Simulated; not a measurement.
Input, command and steps of a relaxation.

```yaml
crystal:
  lattice:
    - [5.2551472083, 0.0, 0.0]
    - [-2.6275736042, 4.5510909831, 0.0]
    - [0.0, 0.0, 9.1808719337]
  atoms:
    - { symbol: In, position: [0.0, 0.0, 0.25] }
    - { symbol: In, position: [0.0, 0.0, 0.75] }
    - { symbol: In, position: [0.3333333333, 0.6666666667, 0.5833] }
    - { symbol: In, position: [0.6666666667, 0.3333333333, 0.0833] }
    - { symbol: In, position: [0.3333333333, 0.6666666667, 0.9167] }
    - { symbol: In, position: [0.6666666667, 0.3333333333, 0.4167] }
    - { symbol: As, position: [0.3333333333, 0.6666666667, 0.25] }
    - { symbol: As, position: [0.6666666667, 0.3333333333, 0.75] }
basis:
  ecutwfc: 420
kpoints:
  mp_grid: { grid: [6, 6, 2] }
hamiltonian:
  xc: pbe
scf:
  occupations: { method: gaussian, width: 0.1 }
  lower_state_search: "off"
output:
  forces: true
  stress: true
  eigenvalues: true
relax:
  adjacent_minimum: "off"
  f_tol: 0.04
  max_steps: 70
  cell: { stress_tol: 0.4 }
```

```bash
dft run input.yaml --threads 1 --pin off --max-ram 2560MiB --backend cpu --events-out ev --progress --plain --runs-dir out
```

These are results of DFT PBE, scalar-relativistic, plane waves, PAW, not measurements.

Of 4 frames 4 are shown, positions in Å and forces in eV/Å; the SCF threshold varies from step to step. Steps run on the plane waves of an earlier cell, with a Pulay correction in the pressure. The basis is chosen afresh for the last frame, the zero of the energies, and at times for earlier ones too; energy and pressure step there, also at an unchanged geometry.

```xyz
8
Lattice="5.2551 0.0000 0.0000 -2.6276 4.5511 0.0000 0.0000 0.0000 9.1809" Properties=species:S:1:pos:R:3:forces:R:3 pbc="T T T" step=1 free_energy_over_end_meV_per_atom=43.02 pressure_GPa=-0.08
In    0.0000    0.0000    2.2952    0.0000    0.0000    0.0000
In    0.0000    0.0000    6.8857    0.0000    0.0000    0.0000
In    0.0000    3.0341    5.3552    0.0000    0.0000   -0.4929
In    2.6276    1.5170    0.7648    0.0000    0.0000   -0.4929
In    0.0000    3.0341    8.4161    0.0000    0.0000    0.4929
In    2.6276    1.5170    3.8257    0.0000    0.0000    0.4929
As    0.0000    3.0341    2.2952    0.0000    0.0000    0.0000
As    2.6276    1.5170    6.8857    0.0000    0.0000    0.0000
8
Lattice="5.1146 0.0000 0.0000 -2.5573 4.4294 0.0000 0.0000 0.0000 9.6198" Properties=species:S:1:pos:R:3:forces:R:3 pbc="T T T" step=2 free_energy_over_end_meV_per_atom=1.41 pressure_GPa=-0.29
In    0.0000    0.0000    2.4049    0.0000    0.0000    0.0000
In    0.0000    0.0000    7.2148    0.0000    0.0000    0.0000
In    0.0000    2.9529    5.5140    0.0000    0.0000   -0.0983
In    2.5573    1.4765    0.7041    0.0000    0.0000   -0.0983
In    0.0000    2.9529    8.9157    0.0000    0.0000    0.0983
In    2.5573    1.4765    4.1058    0.0000    0.0000    0.0983
As    0.0000    2.9529    2.4049    0.0000    0.0000    0.0000
As    2.5573    1.4765    7.2148    0.0000    0.0000    0.0000
8
Lattice="5.0719 0.0000 0.0000 -2.5359 4.3924 0.0000 0.0000 0.0000 9.6634" Properties=species:S:1:pos:R:3:forces:R:3 pbc="T T T" step=3 free_energy_over_end_meV_per_atom=-0.11 pressure_GPa=0.24
In    0.0000    0.0000    2.4159    0.0000    0.0000    0.0000
In    0.0000    0.0000    7.2476    0.0000    0.0000    0.0000
In    0.0000    2.9282    5.5114    0.0000    0.0000   -0.0359
In    2.5359    1.4641    0.6797    0.0000    0.0000   -0.0359
In    0.0000    2.9282    8.9837    0.0000    0.0000    0.0359
In    2.5359    1.4641    4.1520    0.0000    0.0000    0.0359
As    0.0000    2.9282    2.4159    0.0000    0.0000    0.0000
As    2.5359    1.4641    7.2476    0.0000    0.0000    0.0000
8
Lattice="5.0719 0.0000 0.0000 -2.5359 4.3924 0.0000 0.0000 0.0000 9.6634" Properties=species:S:1:pos:R:3:forces:R:3 pbc="T T T" step=4 free_energy_over_end_meV_per_atom=0.00 pressure_GPa=0.23
In    0.0000    0.0000    2.4159    0.0000    0.0000    0.0000
In    0.0000    0.0000    7.2476    0.0000    0.0000    0.0000
In    0.0000    2.9282    5.5114    0.0000    0.0000   -0.0358
In    2.5359    1.4641    0.6797    0.0000    0.0000   -0.0358
In    0.0000    2.9282    8.9837    0.0000    0.0000    0.0358
In    2.5359    1.4641    4.1520    0.0000    0.0000    0.0358
As    0.0000    2.9282    2.4159    0.0000    0.0000    0.0000
As    2.5359    1.4641    7.2476    0.0000    0.0000    0.0000
```

The start puts this composition into another compound's structure type, which needn't suit it. At the end the space group is P6_3/mmc (tolerance 0.05 Å).

It took 37 s on 1 thread of Intel(R) Xeon(R) 6975P-C (Granite Rapids), on a shared host, peak memory 0.57 GiB.

The k mesh is coarse.